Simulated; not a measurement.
# SbW3: from a trial structure to a relaxed crystal

Method: DFT PBE, scalar-relativistic, plane waves, PAW. Cutoff 420 eV, Γ-centred k mesh, Gaussian smearing, no spin polarisation in the final step.

The start puts SbW3 on the BiF3 (D0_3) structure type (Fm-3m, No. 225), with Sb in place of Bi, W in place of F, at a guessed volume.

```
CELL_PARAMETERS angstrom
0.00000 3.51314 3.51314
3.51314 0.00000 3.51314
3.51314 3.51314 0.00000
ATOMIC_POSITIONS crystal
Sb 0.00000 0.00000 0.00000
W 0.50000 0.50000 0.50000
W 0.25000 0.25000 0.25000
W 0.75000 0.75000 0.75000
```

Cell and atoms relax at zero pressure; the relaxation can't lower the symmetry of the start. After a coarse first stage the cell is made exact in the group found at 0.06 Å.

Formation energies are uncorrected and refer to the elements' standard structures at the same level.

Problem. What does it relax into?

Solution. It keeps Fm-3m (No. 225). The result has the BiF3 (D0_3) structure. Conventional cell: a = 6.491 Å. Sb is coordinated by 8 W at 2.81 Å and 6 W at 3.25 Å; W on Wyckoff site b (1 atom of the primitive cell) has 8 W at 2.81 Å and 6 Sb at 3.25 Å; W on Wyckoff site c (2 atoms of the primitive cell) has 4 Sb at 2.81 Å, 4 W at 2.81 Å and 6 W at 3.25 Å.

```xyz
4
Lattice="0.0000 3.2457 3.2457 3.2457 0.0000 3.2457 3.2457 3.2457 0.0000" Properties=species:S:1:pos:R:3 pbc="T T T"
Sb    0.0000    0.0000    0.0000
W     3.2457    3.2457    3.2457
W     1.6229    1.6229    1.6229
W     4.8686    4.8686    4.8686
```

Problem. What are its volume, energy, density and gap?

Solution. The volume per atom is 17.10 Å³. The density is 16.35 g/cm³ and the energy over the elements is 0.64 eV/atom. The gap on the 12×12×12 mesh is 0 eV (a metal).

The final run used a 12×12×12 mesh on its 4-atom cell and 0.10 eV smearing. The k mesh leaves about 4 meV/atom of noise in metals. Spin–orbit coupling is left out. A structure relaxed within its symmetry needn't be a true minimum.

Cost: 3 runs of about 1.3 core-minutes in all, on AMD EPYC 7R43 (Zen 3) (shared hosts).